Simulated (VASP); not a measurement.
Wanted: the native input for a VASP 6.6.1 run.

| Property | Result |
| --- | --- |
| Task | relaxation of cell and atoms |
| Functional | PBE |
| Potentials or basis | VASP PAW PBE potentials, release 64 (Cs_sv, Bi_d) |
| Cutoff | 600 eV |
| k mesh | 8 × 8 × 4 |
| Occupations | fermi-dirac, width 0.05 eV |
| Spin | no spin polarisation |
| Target pressure | 2 GPa |
| Further INCAR settings | ALGO = Fast; EDIFF = 1e-06; IBRION = 2; EDIFFG = -0.01; NSW = 40; ISIF = 3 |
| Target pressure | 2 GPa |

The structure of CsBi lies in POSCAR:

```
CsBi
1.0
    3.8748200000      0.0000000000      0.0000000000
   -1.9374100000      3.3556900000      0.0000000000
    0.0000000000      0.0000000000      6.5400200000
Cs Bi
1 1
Direct
    0.0000000000      0.0000000000      0.5000000000
    0.6666700000      0.3333300000      0.0000000000
```

The cell was built by a generator and needn't be a form met in nature.

The input as run:

INCAR

```
PREC     = Accurate       # precision mode
ENCUT    = 600            # plane-wave cutoff, eV
EDIFF    = 1E-6           # SCF threshold, eV
ISMEAR   = -1             # smearing method
SIGMA    = 0.05           # smearing width, eV
LREAL    = F              # projectors in reciprocal space
LASPH    = T              # aspherical terms in the spheres
NELM     = 60             # most SCF steps
ALGO     = Fast           # electronic algorithm
ISIF     = 3              # what is computed and relaxed
LWAVE    = F              # write WAVECAR
LCHARG   = F              # write CHGCAR
GGA      = PE             # functional
IBRION   = 2              # ionic algorithm
NSW      = 40             # ionic steps
EDIFFG   = -0.01          # ionic threshold
PSTRESS  = 20
```

KPOINTS

```
Automatic mesh
0
Gamma
  8 8 4
```

Potentials or basis: VASP PAW PBE potentials, release 64 (Cs_sv, Bi_d).

Command:

```bash
$ cat potpaw_PBE.64/Cs_sv/POTCAR potpaw_PBE.64/Bi_d/POTCAR > POTCAR
$ mpirun -np 1 vasp_std > vasp.out
```

Results of the run:

```yaml
Relaxed_volume: 38.64 Å³/atom
Relaxed_cell: a = 3.723 Å, b = 3.723 Å, c = 6.438 Å, α = 90.00°, β = 90.00°, γ = 120.00°
Space_group_after_relaxing_to_0.05_Å: P-6m2 (No. 187)
Energy_change_on_relaxing_the_enthalpy_is_what_falls: +22.0 meV/atom
Ionic_steps: 6
Pressure_after_relaxing: 2.0 GPa
Band_gap_on_the_k_mesh: none (metal or under the smearing width)
```

Caveat: the cell is relaxed towards a set pressure, so the enthalpy falls and the energy may rise; spin-orbit coupling is left out, which moves the levels of the heavy elements.

It took 5.6 min on 1 thread of Intel(R) Xeon(R) 6975P-C (Granite Rapids) (shared host), peak memory 0.31 GiB.
